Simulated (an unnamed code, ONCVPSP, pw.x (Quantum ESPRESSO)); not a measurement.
## Cu (Z = 29): does the ONCV potential hold in the solid?

- Element: Cu (Z = 29)
- Generator: ONCVPSP 4.0.1.1 (patched build)
- Type: optimised norm-conserving Vanderbilt (ONCV)
- Functional: PBE
- Relativity: scalar-relativistic
- Frozen core: [Ne] 3s2
- Valence charge: 17
- Reference configuration: 3p6 3d10 4s1
- Partial waves: 4s: rc 2.00 bohr, ncon 4, nbas 7, qcut 3 1/bohr, 2 projectors, debl 3.2 Ha; 3p: rc 1.10 bohr, ncon 4, nbas 7, qcut 10.5 1/bohr, 2 projectors, debl 3.1 Ha; 3d: rc 1.50 bohr, ncon 4, nbas 9, qcut 10.7 1/bohr, 3 projectors, debl 1.6 Ha
- Local potential: polynomial inside 0.95 bohr (lpopt 5, dvloc0 2 Ha)
- Core correction: none

Crystal test: bcc Cu in pw.x 7.5, no spin, 16³ k-points, Fermi–Dirac smearing 0.01 Ry, cutoffs 120/480 Ry. The reference is all-electron LAPW (unnamed code) with the same functional, mesh and smearing; V0 and B0 come from Birch–Murnaghan fits to the pressures at five volumes. Errors are pseudo minus all-electron; Δ is the rms difference of the E(V) curves that follow from these fits, minima aligned, over ±6 % about the mean V0. Mesh and smearing are coarse, so the numbers serve the comparison and aren't converged zero-temperature values; the lattice is a test structure that the element need not adopt.

| V (Å³/atom) | P all-electron (GPa) | P pseudo (GPa) |
| --- | --- | --- |
| 11.418 | 7.97 | 6.63 |
| 11.719 | 3.63 | 1.27 |
| 12.019 | -0.10 | -3.35 |
| 12.319 | -3.30 | -7.35 |
| 12.620 | -6.04 | -10.65 |

All-electron: a0 = 2.885 Å (V0 = 12.01 Å³/atom), B0 = 138.4 GPa.

Pseudopotential: mean pressure error (GPa): -3.12; a0 (Å): 2.868; a0 error (%): -0.60; B0 error (%): +35.8; Δ (meV/atom): 7.7. This is a poor potential for the solid. The generator flags a localised state at positive energy (s at 6 eV). Atomic configuration tests: 2 of 4 tests not solved or not reliable.

**Question.** At the middle volume, how do free energy and pressure move when the wave cutoff is lowered (ecutrho kept at four times it)?

**Answer.**

```json
{"cutoff (Ry)": "54", "shift of F (meV/atom)": "+41879.3", "shift of P (GPa)": "-1876.67"}
{"cutoff (Ry)": "72", "shift of F (meV/atom)": "+5713.7", "shift of P (GPa)": "-464.33"}
{"cutoff (Ry)": "96", "shift of F (meV/atom)": "+123.4", "shift of P (GPa)": "-22.04"}
```

The run at the middle volume (145 k-points, 10 iterations) took about 2.1 min on one core of a shared host (Neoverse-N1, 64 threads, 124 GiB, load 54).
